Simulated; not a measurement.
Cr, dhcp: geometry optimisation

Method: DFT, LDA (PW92), plane waves (420 eV) with PAW, scalar-relativistic. (PAW data from PBE, frozen cores regenerated.)

k-point mesh 14×14×4, Fermi-Dirac smearing 0.05 eV, starting moments 1.50 ×4 μB. Cell and atoms relax.

Starting structure:

```yaml
crystal:
  lattice:
    - [2.56926, 0.00000, 0.00000]
    - [-1.28463, 2.22504, 0.00000]
    - [0.00000, 0.00000, 8.39120]
  atoms:
    - { symbol: Cr, position: [0.00000, 0.00000, 0.00000] }
    - { symbol: Cr, position: [0.00000, 0.00000, 0.50000] }
    - { symbol: Cr, position: [0.33333, 0.66667, 0.25000] }
    - { symbol: Cr, position: [0.66667, 0.33333, 0.75000] }
```

What cell does the relaxation end in?

P6_3/mmc with a = 2.444 Å, c = 8.614 Å (c/a = 3.524); 11.14 Å³ per atom against 11.99 at the start (-7.1 %).

How much energy does the relaxation gain?

73.1 meV per atom.

Which magnetic state does it end in?

non-magnetic.

Cost: the run behind this (4 atoms in its input) took 85 s (wall time) on 2 threads (processor not recorded). The program was a development build.
